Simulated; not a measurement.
**Structure optimisation: magnesium, dhcp**

These are results of DFT, BLYP, plane waves (420 eV) with PAW, scalar-relativistic, not measurements. (PAW data from PBE, frozen cores regenerated.)

k-point mesh 11×11×3, Fermi-Dirac smearing 0.1 eV, no spin polarisation. Cell and atoms relax.

Starting structure:

```yaml
crystal:
  lattice:
    - [3.2030520135, 0.0, 0.0]
    - [-1.6015260067, 2.7739244133, 0.0]
    - [0.0, 0.0, 10.461167876]
  atoms:
    - { symbol: Mg, position: [0.0, 0.0, 0.0] }
    - { symbol: Mg, position: [0.0, 0.0, 0.5] }
    - { symbol: Mg, position: [0.3333333333, 0.6666666667, 0.25] }
    - { symbol: Mg, position: [0.6666666667, 0.3333333333, 0.75] }
hamiltonian:
  xc: blyp
  pseudopotentials:
    kind: paw
    paw:
      Mg: "pseudopotentials/Mg.paw"
basis:
  ecutwfc: 420
  fft_grid_basis: typed
kpoints:
  mp_grid: { grid: [11, 11, 3], shift: [0, 0, 0] }
magnetization:
  spin_polarized: false
scf:
  occupations: { method: fermi_dirac, width: 0.1 }
relax:
  max_steps: 60
  f_tol: 0.01
  cell: {}
```

What cell does the relaxation end in?

P6_3/mmc with a = 3.219 Å, c = 10.485 Å (c/a = 3.257); 23.53 Å³ per atom against 23.24 at the start (1.2 %).

How much energy does the relaxation gain?

0.4 meV per atom.

Path of the relaxation (the plane waves are chosen anew near the end, which can shift the energy a little):

```csv
step,E − E(final) (meV/atom),V (Å³/atom),P (GPa),max force (eV/Å)
0,0.38,23.237,0.40,0.000
1,0.02,23.463,0.09,0.000
2,0.01,23.526,0.00,0.000
3,0.00,23.526,0.00,0.000
```

Cost: the BLYP relaxation behind this (4 atoms in its input) needed 4.2 s of wall time on 2 threads of Arm Neoverse V2. The host was shared with other jobs. The program was a development build.
